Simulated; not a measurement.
# Mo2S4 sheet: levels of theory

Aim: for Mo2S4 sheet, compare levels of theory.

Computed with an electronic-structure code (DFT LDA, spin-orbit coupling, plane waves, PAW, and further levels as typed in the inputs, unless a step's input says otherwise).

### 1 The starting structure

Symmetry: P-3m1, No. 164, trigonal system. Conventional cell: a = 3.160 Å, b = 3.160 Å, c = 28.130 Å, α = 90.00°, β = 90.00°, γ = 120.00°. S (site symmetry 3m) has 3 Mo at 2.40 Å as nearest neighbours. Mo (site symmetry 3m) has 6 S at 2.40 Å as nearest neighbours.

Structure file:

```cif
data_structure
_symmetry_space_group_name_H-M 'P 1'
_symmetry_Int_Tables_number 1
_cell_length_a 3.1600
_cell_length_b 3.1600
_cell_length_c 28.1300
_cell_angle_alpha 90.000
_cell_angle_beta 90.000
_cell_angle_gamma 120.000
_cell_volume 243.26
loop_
_atom_site_label
_atom_site_type_symbol
_atom_site_fract_x
_atom_site_fract_y
_atom_site_fract_z
_atom_site_occupancy
S1 S 0.66667 0.33333 0.31994 1
Mo1 Mo 0.33333 0.66667 0.37558 1
S2 S 0.66667 0.33333 0.43121 1
S3 S 0.33333 0.66667 0.56879 1
Mo2 Mo 0.66667 0.33333 0.62442 1
S4 S 0.33333 0.66667 0.68006 1
```

### 2 Single point: Mo2S4 sheet

Contents of input.yaml:

```yaml
crystal:
  lattice:
    - [3.16, 0.0, 0.0]
    - [-1.58, 2.736640276, 0.0]
    - [0.0, 0.0, 28.13]
  atoms:
    - { symbol: S, position: [0.6666666667, 0.3333333333, 0.3199431212] }
    - { symbol: Mo, position: [0.3333333333, 0.6666666667, 0.3755776751] }
    - { symbol: S, position: [0.6666666667, 0.3333333333, 0.4312122289] }
    - { symbol: S, position: [0.3333333333, 0.6666666667, 0.5687877711] }
    - { symbol: Mo, position: [0.6666666667, 0.3333333333, 0.6244223249] }
    - { symbol: S, position: [0.3333333333, 0.6666666667, 0.6800568788] }
  periodic: [true, true, false]
scf:
  occupations: { method: gaussian, width: 0.01 }
  n_extra_bands: 8
output:
  eigenvalues: true
  eigenstates:
    kpoints:
      - [0.333333, 0.333333, 0.0]
      - [0.0, 0.0, 0.0]
      - [0.133333, 0.133333, 0.0]
      - [0.15, 0.15, 0.0]
      - [0.166667, 0.166667, 0.0]
      - [0.183333, 0.183333, 0.0]
      - [0.2, 0.2, 0.0]
    top_band: c5
    e_range: [-2.5, 2.5]
  write_density: true
  write_potential: true
  elf: true
  volumetric_format: npy
kpoints:
  mp_grid: { grid: [12, 12, 1] }
hamiltonian:
  xc: lda
  pseudopotentials: { kind: paw_fr }
magnetization:
  noncollinear: true
  spin_orbit: true
```

Started as:

```
$ dft run input.yaml --threads 4 --pin off --max-ram 14336MiB --backend cpu --events-out ev --progress --plain --runs-dir out
```

The program printed:

```text
Warning: crystal.periodic: the lattice vector that does not repeat stood 0.000° off the slab's normal, 28.130 Å along it as the deck builds it. The run solves the slab on a vector along the normal, 44.060 Å long, with every atom where it was (on the deck's vector they left 18.00 Å outside them, and the widest stretch free of ions among them is 3.87 Å). A fractional position that the run reports is one of the run's cell, which starts as this one, and not of the deck's: it goes into a deck with that cell's vectors. The slab on that cell runs as it stands in a deck that lists each atom with its symbol and moment, types crystal.periodic and leaves out crystal.checkpoint, crystal.saddle_side, crystal.structure_sha256, crystal.space_group, crystal.setting, crystal.reduce_to_primitive, crystal.supercell, crystal.defects and each atom's wyckoff. Where those keys changed the vectors of the plane, lay the indices of each lattice_plane and lattice_line anew on these rows. Along the normal they count this vector already. An outside_sphere can name other atoms there (type this run's as sites). In the order of the run's atom list the slab is: crystal.lattice: [[3.16, 0.0, 0.0], [-1.58, 2.736640276, 0.0], [0.0, -0.0, 44.060000002576]]; position: [0.6666666667, 0.3333333333, 0.20426690873422174]; position: [0.3333333332999999, 0.6666666666999999, 0.23978665456071974]; position: [0.6666666667, 0.3333333333, 0.27530640032337295]; position: [0.3333333332999999, 0.6666666666999999, 0.3631411711327179]; position: [0.6666666667, 0.3333333333, 0.39866091689537114]; position: [0.3333333332999999, 0.6666666666999999, 0.4341806627218691];
Warning: RAYON_NUM_THREADS=4 ignored (pool sized by the plan → 4); use --threads N
crystal.periodic: the lattice vector that does not repeat stood 0.000° off the slab's normal, 28.130 Å along it as the deck builds it. The run solves the slab on a vector along the normal, 44.060 Å long, with every atom where it was (on the deck's vector they left 18.00 Å outside them, and the widest stretch free of ions among them is 3.87 Å). A fractional position that the run reports is one of the run's cell, which starts as this one, and not of the deck's: it goes into a deck with that cell's vectors. The slab on that cell runs as it stands in a deck that lists each atom with its symbol and moment, types crystal.periodic and leaves out crystal.checkpoint, crystal.saddle_side, crystal.structure_sha256, crystal.space_group, crystal.setting, crystal.reduce_to_primitive, crystal.supercell, crystal.defects and each atom's wyckoff. Where those keys changed the vectors of the plane, lay the indices of each lattice_plane and lattice_line anew on these rows. Along the normal they count this vector already. An outside_sphere can name other atoms there (type this run's as sites). In the order of the run's atom list the slab is: crystal.lattice: [[3.16, 0.0, 0.0], [-1.58, 2.736640276, 0.0], [0.0, -0.0, 44.060000002576]]; position: [0.6666666667, 0.3333333333, 0.20426690873422174]; position: [0.3333333332999999, 0.6666666666999999, 0.23978665456071974]; position: [0.6666666667, 0.3333333333, 0.27530640032337295]; position: [0.3333333332999999, 0.6666666666999999, 0.3631411711327179]; position: [0.6666666667, 0.3333333333, 0.39866091689537114]; position: [0.3333333332999999, 0.6666666666999999, 0.4341806627218691];
scf.n_extra_bands = 8 over 52 filled bands (N_el = 52.0): the run solves 60 bands
Engine: dft, x86_64-unknown-linux-gnu
Pseudopotentials: kind: paw_fr
Pseudopotential: S, paw_fr, valence charge 6, recommended cutoff 420 eV (normal), S.paw#standard-fr
Pseudopotential: Mo, paw_fr, valence charge 14, recommended cutoff 420 eV (normal), Mo.paw#standard-fr
Functional definition: SPW92
  exchange = slater_x
  correlation = pw_c
non-collinear run that drives no moment, with spin-orbit: no starting moment large enough to seed its density (crystal.atoms[].spin), no starting occupations that ask for one, no magnetisation constraint and no magnetic field, so the semilocal B_xc is pinned to zero
Crystal: 6 atoms, lattice volume = 381.021 Å³
Basis set: ecut = 420 eV, 7383 PW (Γ)
Bands: 60, of which v1, the nominal top of the filled ones, is band 52 counted from 1 (51 counted from 0)
Symmetry: 12 space group operations + 12 with time reversal
Magnetic group: BNS 164.86 (UNI 1316), of the structure as read, at distance tolerance 7.2e-5 Å
k-points: 19 of 144
Projection manifold: j_resolved (fully-relativistic pseudo-atomic orbitals)
Non-local potential: S, projectors of the file, l = 0: 2, l = 1: 4, l = 2: 4
Non-local potential: Mo, projectors of the file, l = 0: 3, l = 1: 4, l = 2: 4, l = 3: 2
PAW form: soft (Blöchl's): semilocal exchange-correlation on the pseudo side does not see the compensation charge
PAW frozen core: S, regenerated for the run's functional, and the local potential with it (the file was generated under x = pbe(κ = 0.804, μ = 0.2195149727645171), c = pbe(β = 0.06672455060314922))
PAW frozen core: Mo, regenerated for the run's functional, and the local potential with it (the file was generated under x = pbe(κ = 0.804, μ = 0.2195149727645171), c = pbe(β = 0.06672455060314922))
PAW one-centre angular grid: S, 110 points (default); XC on 64 Gauss nodes
PAW one-centre angular grid: Mo, 590 points (default); XC on 64 Gauss nodes
Initial density: superposition of atomic densities (neutral atoms: chi_scale 0, normalization atom)
Initial wavefunctions: pseudopotential atomic-orbital guess
Functional: x = slater, c = lda
SCF iter   1: F=—  HF=-13174.805517 eV  |F-HF|=—  |Δ(HF+E_count)|=         —  Δρ=4.64e-2  dr2=1.22e1  dr2_m=0.00e0 (ungated)  ethr=3.10e-3  |M|=0.00e0 ∫|m|=0.00e0 μB  |m|>n=0.0e0 m-floor=0.0e0 τ_xc=0.0e0  β_m=0.30  ⟨swp⟩=11.3  Hψ=4178  notcnv=0
preconditioner: auto → Resta (q_TF=auto, 1.958 Å⁻¹)  ε∞=2.9  [insulator: Δε(μ)=1.569 eV  Ē_g=8.372 eV  σ=0.010 eV  W_gap=1.00  n_scr=26 (ndim 8)  ℏωp=11.4 eV  f_vac=0.682  D(μ)=0.00/eV (n_scr^D=0)  ε∞_Penn≈2.9  vacuum switching on, ρ_ref=5.1e-3 e/Å³]
spin=Noncollinear: Resta preconditioning applied to the charge; magnetization (m_x, m_y, m_z) channels mix plain (no charge-response kernel on spin).
SCF iter   2: F=—  HF=-13172.307376 eV  |F-HF|=—  |Δ(HF+E_count)|=    2.50e0  Δρ=1.69e-2  dr2=1.58e0  dr2_m=0.00e0 (ungated)  ethr=3.10e-3  |M|=0.00e0 ∫|m|=0.00e0 μB  |m|>n=0.0e0 m-floor=0.0e0 τ_xc=0.0e0  β_m=0.32  ⟨swp⟩=4.1  Hψ=1385  notcnv=0  defer=58
SCF iter   3: F=—  HF=-13171.977737 eV  |F-HF|=—  |Δ(HF+E_count)|=   3.30e-1  Δρ=1.17e-2  dr2=5.31e-1  dr2_m=0.00e0 (ungated)  ethr=3.04e-3  |M|=0.00e0 ∫|m|=0.00e0 μB  |m|>n=0.0e0 m-floor=0.0e0 τ_xc=0.0e0  β_m=0.55  ⟨swp⟩=2.5  Hψ=986  notcnv=0  defer=58
SCF iter   4: F=—  HF=-13171.848396 eV  |F-HF|=—  |Δ(HF+E_count)|=   1.29e-1  Δρ=4.92e-3  dr2=9.95e-2  dr2_m=0.00e0 (ungated)  ethr=1.02e-3  |M|=0.00e0 ∫|m|=0.00e0 μB  |m|>n=0.0e0 m-floor=0.0e0 τ_xc=0.0e0  β_m=0.69  ⟨swp⟩=3.4  Hψ=1061  notcnv=0  defer=58
SCF iter   5: F=—  HF=-13171.823917 eV  |F-HF|=—  |Δ(HF+E_count)|=   2.45e-2  Δρ=1.31e-3  dr2=3.09e-2  dr2_m=0.00e0 (ungated)  ethr=1.91e-4  |M|=0.00e0 ∫|m|=0.00e0 μB  |m|>n=0.0e0 m-floor=0.0e0 τ_xc=0.0e0  β_m=0.48  ⟨swp⟩=3.8  Hψ=1246  notcnv=0  defer=58
SCF iter   6: F=—  HF=-13171.820805 eV  |F-HF|=—  |Δ(HF+E_count)|=   3.11e-3  Δρ=3.29e-4  dr2=9.10e-4  dr2_m=0.00e0 (ungated)  ethr=5.94e-5  |M|=0.00e0 ∫|m|=0.00e0 μB  |m|>n=0.0e0 m-floor=0.0e0 τ_xc=0.0e0  β_m=0.74  ⟨swp⟩=3.3  Hψ=1122  notcnv=0  defer=60
SCF iter   7: F=—  HF=-13171.820770 eV  |F-HF|=—  |Δ(HF+E_count)|=   3.55e-5  Δρ=1.26e-4  dr2=1.20e-4  dr2_m=0.00e0 (ungated)  ethr=1.75e-6  |M|=0.00e0 ∫|m|=0.00e0 μB  |m|>n=0.0e0 m-floor=0.0e0 τ_xc=0.0e0  β_m=0.75  ⟨swp⟩=4.1  Hψ=1561  notcnv=0  defer=60
SCF iter   8: F=—  HF=-13171.820768 eV  |F-HF|=—  |Δ(HF+E_count)|=   1.95e-6  Δρ=3.70e-5  dr2=8.81e-6  dr2_m=0.00e0 (ungated)  ethr=2.32e-7  |M|=0.00e0 ∫|m|=0.00e0 μB  |m|>n=0.0e0 m-floor=0.0e0 τ_xc=0.0e0  β_m=0.87  ⟨swp⟩=2.9  Hψ=1064  notcnv=0  defer=60
SCF iter   9: F=—  HF=-13171.820542 eV  |F-HF|=—  |Δ(HF+E_count)|=   2.26e-4  Δρ=6.53e-6  dr2=3.62e-7  dr2_m=0.00e0 (ungated)  ethr=1.69e-8  |M|=0.00e0 ∫|m|=0.00e0 μB  |m|>n=0.0e0 m-floor=0.0e0 τ_xc=0.0e0  β_m=0.89  ⟨swp⟩=3.4  Hψ=1316  notcnv=0  defer=60
SCF iter  10: F=—  HF=-13171.820542 eV  |F-HF|=—  |Δ(HF+E_count)|=   8.83e-8  Δρ=3.70e-6  dr2=1.18e-7  dr2_m=0.00e0 (ungated)  ethr=1.92e-10  |M|=0.00e0 ∫|m|=0.00e0 μB  |m|>n=0.0e0 m-floor=0.0e0 τ_xc=0.0e0  β_m=0.83  ⟨swp⟩=15.2  Hψ=2670  notcnv=0
SCF iter  11: F=-13171.820542 eV  HF=-13171.820542 eV  |F-HF|=1.69e-8  |Δ(HF+E_count)|=   4.49e-9  Δρ=1.35e-6  dr2=2.01e-8  dr2_m=0.00e0 (ungated)  ethr=1.92e-10  |M|=0.00e0 ∫|m|=0.00e0 μB  |m|>n=0.0e0 m-floor=0.0e0 τ_xc=0.0e0  ⟨swp⟩=2.7  Hψ=1153  notcnv=0
SCF 1 converged in 11 iterations: F = -13171.820542 eV  dr2 = 2.01e-8
NSCF: frozen V_eff on 7 k-points
WARN: The output density's exchange-correlation potential varies sharply where the density is thin. Do not read a vacuum level from v_tot or v_xc, or from such a field of the output density. On a cell that repeats whose density bears no net charge and no dipole along the vacuum's axis use v_es (v_loc + v_h of the components); under efield.dipole_correction with no amplitude use v_es + v_field, which holds any external_charges[].barrier, or the levels of the report's work_function block, which leave it out; under a non-zero efield.amplitude the vacuum is tilted and has no level; on a cell that repeats and bears such a dipole with no correction it is tilted too, and efield.dipole_correction with no amplitude gives each side of its ramp a level where efield: is served; in a cell that repeats whose density bears a net charge (total_charge, or a fill off its count) it is curved and has none; of a slab under crystal.periodic whose density bears no net charge use v_es, which has a level on each side, short of where the two are joined; of another it falls or rises all the way out and has none; of a slab beside external_charges read slab_vacuum_level instead, which it has where they leave it neutral. The grid or the basis barely resolves most such structure, and the values can differ between equally converged runs; as a rule a tighter scf.convergence.dr2_threshold does not remove it. Where the density itself ripples (under the LDA too) a higher basis.ecutwfc lessens it. The files hold the spikes' plane waves up to the density's cutoff. Files: v_tot_of_output_density and the like, and their columns of v_z.tsv (output.write_potential); v_xc_of_output_density and the like, and their columns of v_comp_z.tsv (output.write_potential_components). Measured: with its Gaussian average of σ = 0.25 Å subtracted twice, the exchange-correlation potential is over 0.1 eV at 22 of the grid points where the equally averaged density (valence and model cores) is under 1e-3 e/Å³, and 0.159 eV at the most among them, at an averaged density of 4.6e-5 e/Å³. The input density's (outcome.potential() and, of a run that writes arrays, v_tot and v_xc) is over 0.1 eV, so measured, at 22 points of its own thin density, 0.158 eV at the most. See output.write_potential in the manual, Limitations
SCF converged after 11 iterations
Magnetization: |M| = 0.0000 μB,  M = (+0.0000, +0.0000, +0.0000) μB
Absolute magnetization: 0.0000 μB (∫|m|)
  site 0: m = (+0.0000, +0.0000, +0.0000) μB, |m| = 0.0000 μB  (R = 0.99 Å)
  site 1: m = (+0.0000, +0.0000, +0.0000) μB, |m| = 0.0000 μB  (R = 0.99 Å)
  site 2: m = (+0.0000, +0.0000, +0.0000) μB, |m| = 0.0000 μB  (R = 0.99 Å)
  site 3: m = (+0.0000, +0.0000, +0.0000) μB, |m| = 0.0000 μB  (R = 0.99 Å)
  site 4: m = (+0.0000, +0.0000, +0.0000) μB, |m| = 0.0000 μB  (R = 0.99 Å)
  site 5: m = (+0.0000, +0.0000, +0.0000) μB, |m| = 0.0000 μB  (R = 0.99 Å)
Free energy (F): -13171.820542 eV
Harris-Foulkes:  -13171.820542 eV  (|F-HF|=1.69e-8)
Internal energy: -13171.820542 eV  (E = F + TS)
E sigma→0 (E₀):  -13171.820542 eV
Fermi energy:    -5.227545 eV
--- Per-component energies (eV) ---
  E_band       = -1162.054768
  E_kinetic    = 1312.997920
  E_local      = -195979.635352  (includes V_loc(G=0)·N_el)
  E_nonlocal   = 411.511316
  E_hartree    = 97109.233746
  E_xc         = -750.929440
  E_vxc        = -809.658101  (∫ρ·V_xc dr)
  E_paw        = -8455.190576  (= ΣΔE_a)
  E_vpaw       = -315.710788  (= ΣTr[D̂ρ^β])
  E_aug_tail   = 0.000054  (compensation charges beyond the density's cutoff)
  E_ewald      = 93178.628771
  E_core_change = 1.563020  (= ΣΔE_core)
  E_smearing   = -0.000000  (= −TS)
  E_closure    = 0.000000  (closes the sum)
  Σ components = -13171.820542   (vs F -13171.820542, Δ=0.00e0)
--- Band table (eV; the first three rows and the last of 19) ---
  k-point 0: bands = ["-66.8315", "-66.8315", "-66.8315", "-66.8315", "-42.6485", "-42.6485", "-42.6485", "-42.6485", "-40.1872", "-40.1872", "-40.1872", "-40.1872", "-40.0119", "-40.0119", "-40.0119", "-40.0119", "-20.2706", "-20.2706", "-20.2456", "-20.2456", "-18.9513", "-18.9513", "-18.9066", "-18.9066", "-11.9197", "-11.9197", "-11.7538", "-11.7538", "-8.7826", "-8.7826", "-8.7819", "-8.7819", "-8.7162", "-8.7162", "-8.7141", "-8.7141", "-8.2494", "-8.2494", "-7.7546", "-7.7546", "-7.6645", "-7.6645", "-7.6602", "-7.6602", "-7.5770", "-7.5770", "-7.5741", "-7.5741", "-6.3573", "-6.3573", "-6.0287", "-6.0287", "-3.3826", "-3.3826", "-3.3803", "-3.3803", "-3.3008", "-3.3008", "-3.2983", "-3.2983"]
  k-point 1: bands = ["-66.8287", "-66.8287", "-66.8287", "-66.8287", "-42.6558", "-42.6558", "-42.6558", "-42.6558", "-40.1905", "-40.1905", "-40.1905", "-40.1905", "-40.0302", "-40.0302", "-40.0302", "-40.0302", "-20.1640", "-20.1640", "-20.1392", "-20.1392", "-18.9065", "-18.9065", "-18.8633", "-18.8633", "-11.7984", "-11.7984", "-11.6330", "-11.6330", "-8.9865", "-8.9865", "-8.9852", "-8.9852", "-8.6483", "-8.6483", "-8.6351", "-8.6351", "-8.5941", "-8.5941", "-8.3378", "-8.3378", "-7.7885", "-7.7885", "-7.7872", "-7.7872", "-7.4065", "-7.4065", "-7.2056", "-7.2056", "-6.3797", "-6.3797", "-6.1010", "-6.1010", "-3.5049", "-3.5049", "-3.4877", "-3.4877", "-3.4034", "-3.4034", "-3.3428", "-3.3428"]
  k-point 2: bands = ["-66.8211", "-66.8211", "-66.8211", "-66.8211", "-42.6763", "-42.6763", "-42.6763", "-42.6763", "-40.2033", "-40.2033", "-40.2033", "-40.2033", "-40.0749", "-40.0749", "-40.0749", "-40.0749", "-19.8605", "-19.8605", "-19.8364", "-19.8364", "-18.7791", "-18.7791", "-18.7403", "-18.7403", "-11.4913", "-11.4913", "-11.3327", "-11.3327", "-9.5226", "-9.5226", "-9.5143", "-9.5143", "-9.2012", "-9.2012", "-9.0299", "-9.0299", "-8.3286", "-8.3286", "-8.3264", "-8.3264", "-8.1806", "-8.1806", "-8.1769", "-8.1769", "-7.3380", "-7.3380", "-7.1141", "-7.1141", "-6.5433", "-6.5433", "-6.3977", "-6.3977", "-3.9614", "-3.9614", "-3.7803", "-3.7803", "-3.5889", "-3.5889", "-3.5076", "-3.5076"]
  k-point 18: bands = ["-66.7845", "-66.7845", "-66.7845", "-66.7845", "-42.7912", "-42.7912", "-42.7664", "-42.7664", "-40.3420", "-40.3420", "-40.2907", "-40.2907", "-40.2322", "-40.2322", "-40.2159", "-40.2159", "-18.0462", "-18.0462", "-17.9796", "-17.9796", "-17.9758", "-17.9758", "-17.9717", "-17.9717", "-11.6511", "-11.6511", "-11.6335", "-11.6335", "-10.8271", "-10.8271", "-10.7908", "-10.7908", "-10.3150", "-10.3150", "-10.2480", "-10.2480", "-9.6806", "-9.6806", "-9.6618", "-9.6618", "-9.0877", "-9.0877", "-9.0368", "-9.0368", "-8.3133", "-8.3133", "-8.2893", "-8.2893", "-6.2499", "-6.2499", "-6.1003", "-6.1003", "-4.4263", "-4.4263", "-4.4236", "-4.4236", "-3.2600", "-3.2600", "-3.0719", "-3.0719"]
```

It took 50 s on 4 threads of Intel Xeon Platinum 8488C (Sapphire Rapids), shared host; peak memory 2 GiB.

Density in a lattice plane of the grid's cell (edges 3.16 and 44.06 Å, at 0.333 of the third edge), which holds S and Mo.

Ten even steps from ' ' (0.00 e/Å³) to '@' (6.52 e/Å³):
```
            
            
            
            
            
            
            
            
            
            
            
      **@@**
            
            
            
      ..  ..
            
            
            
            
```
Columns run along the first of these edges and rows up along the second, over one cell in 6 and 20 even steps from the bottom left corner. Atoms in the plane (fractional): S at (0.67, 0.20), S at (0.67, 0.28), Mo at (0.67, 0.40).

ELF in the same plane.

Ten even steps from ' ' (0.00) to '@' (0.93):
```
            
            
            
            
            
            
            
            
            
            
**%%**..  ..
::::::%%==##
**%%**::  ..
==  ==@@@@@@
::::::==++==
##..####..##
      ..::..
            
            
            
```
Columns run along the first of these edges and rows up along the second, over one cell in 6 and 20 even steps from the bottom left corner. Atoms in the plane (fractional): S at (0.67, 0.20), S at (0.67, 0.28), Mo at (0.67, 0.40).

Both are smooth fields of the valence electrons: close to the nuclei they are not physical.

The highest ELF values outside the cores: 0.95 beside S, off the lines to its neighbours, 0.9 Å from S; 0.86 on the S–Mo line, 0.8 Å from S; 0.86 in the shell around S, 0.8 Å from S.

(Continued in part 2 of 2.)
